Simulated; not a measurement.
# TiS, a known structure type with other elements, at an estimated volume

```
Ti S
1.0
     3.39799    0.00000    0.00000
    -1.69899    2.94275    0.00000
     0.00000    0.00000    5.93933
Ti S
2 2
Direct
  0.00000 0.00000 0.00000
  0.00000 0.00000 0.50000
  0.33330 0.66670 0.25000
  0.66660 0.33330 0.75000
```

Level: r2SCAN, no spin polarisation; 500 eV; 11×11×6 Γ-centred mesh; fermi-dirac occupations (width 0.0666 eV); the program, fixed geometry.

(1) Describe some of the short contacts.

(2) Metal or insulator?

(3) What is the formation energy?

(4) How is the charge shared?

Origin: a known structure type with other elements, at an estimated volume, so it need not be a known compound. Caveats: many states at the Fermi level without spin polarisation, so a magnetic state may lie lower.

## Answers

(1) Ti–S at 2.46 Å: least valence density 0.36 e/Å³ and ELF 0.15 there. Both are smooth PAW fields, read partly inside the augmentation spheres.

(2) It is a metal, with about 3.4 states/eV a cell as the mean within 0.25 eV of the Fermi level, mostly Ti d (89 %).

(3) -1.54 eV an atom against the elements' usual phases (free molecules for gases, crystals otherwise, with no correction for O₂ or N₂), so it is bound against them; other compounds may still compete. Relaxing would lower it.

(4) Bader charges in e: Ti +1.48, S -1.48. In the mean Ti gives up most and S takes most.

The run behind this (4 atoms in its input) took 32 s of wall time on one thread (processor not recorded). The program was a development build.
